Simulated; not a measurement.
Trial structures of Ba₂TaC₂: starts and ends

Method: DFT PBE, scalar-relativistic, plane waves, PAW. Settings: cutoff 420 eV, Γ-centred meshes spaced at most about 0.3 Å⁻¹, and about 0.25 Å⁻¹ or finer for metals (2π included), Gaussian smearing. No spin polarisation in the final relaxations.

Each guess was relaxed in cell and atoms at zero pressure, within the symmetry of its start. All energies are static (0 K, no zero-point motion). Coordination counts C atoms around Ba and Ta (those within 1.25 times the shortest such distance or 1.15 times the sum of covalent radii, 1.27 where that leaves under three; a plus sign parts nearer from farther groups; the shortest distance is added where it exceeds 1.18 times the sum of covalent radii).

```tsv
guess	made from	start group	V start (Å³/atom)	end group	V end (Å³/atom)	coordination at the end	gap on mesh (eV)	E over the lowest end (meV/atom)
1	SrMg2N2 type	P-3m1	20.2	P-3m1	22.3	Ba 3, Ta 6	0	118
2	random cell	P-6m2	23.7	P-6m2	23.3	Ba 3, Ta 6	0	0
3	La2Ni2I type	P-6m2	23.8	?	?	?	?	?
4	GdFe2Ge2 type	C2/m	22.3	Immm	22.1	Ba 2+2, Ta 4	0	283
```

Guess 3 as it starts:

```cif
data_structure
_symmetry_space_group_name_H-M 'P-6m2'
_symmetry_Int_Tables_number 187
_cell_length_a 3.9993
_cell_length_b 3.9993
_cell_length_c 8.5948
_cell_angle_alpha 90.000
_cell_angle_beta 90.000
_cell_angle_gamma 120.000
_cell_volume 119.05
loop_
_atom_site_label
_atom_site_type_symbol
_atom_site_symmetry_multiplicity
_atom_site_Wyckoff_symbol
_atom_site_fract_x
_atom_site_fract_y
_atom_site_fract_z
_atom_site_occupancy
Ba1 Ba 2 g 0.00000 0.00000 0.20769 1
Ta1 Ta 1 f 0.66667 0.33333 0.50000 1
C1 C 1 c 0.33333 0.66667 0.00000 1
C2 C 1 e 0.66667 0.33333 0.00000 1
```

Question: Fill in the missing row: what does this guess relax into, and where does it rank?

Answer: It ends in space group P-6m2 (No. 187), with a = 3.126 Å, c = 11.119 Å, 18.8 Å³/atom and no gap. It lies 1.25 eV/atom over the lowest end, above guess 4 and so the highest of the set. Counting C atoms around Ba and Ta, this end has Ba 6, Ta 8+18 from 5.6 Å and the lowest (guess 2) has Ba 3, Ta 6. The lowest (guess 2) holds C–C pairs (shortest 1.62 Å); in this end the shortest C–C distance is 1.81 Å, near bonding range too.

Space group P-6m2 (No. 187). a = 3.126 Å, b = 3.126 Å, c = 11.119 Å, α = 90.00°, β = 90.00°, γ = 120.00°
```tsv
atom	site	symmetry	x	y	z
Ba	2g	3m.	0.0000	0.0000	0.2004
Ta	1f	-6m2	0.6667	0.3333	0.5000
C	1c	-6m2	0.3333	0.6667	0.0000
C	1e	-6m2	0.6667	0.3333	0.0000
```

Energies over the elements count from the elements' standard structures at the same level, with no fitted energy shifts.

Question: Is the lowest end bound against the elements?

Answer: No: its formation energy is +0.14 eV/atom. It can't be a ground state, since the elements alone are lower.

These runs have no spin–orbit coupling, which can matter for Ta. A magnetic state wasn't ruled out in cells without spin, among them P-6m2 at 23.3 Å³/atom, P-3m1, Immm, P-6m2 at 18.8 Å³/atom. The reference form of C is held partly by dispersion forces, which this level lacks. Cells relaxed within their symmetry can be saddle points. A lower structure may well exist outside this small set. Some types were kept out of the candidates beforehand, so the set may lack a known form.

Run times: 4 of the runs behind this (PBE cell relaxation; inputs of 5 atoms) needed 57 s to 16 min of wall time each, on one thread of Arm Neoverse N1. Launch command: `dft run input.yaml --threads 1 --pin off --max-ram 2560MiB --backend cpu --events-out ev --progress --plain --runs-dir out`. The hosts were shared, and the program was a development build.
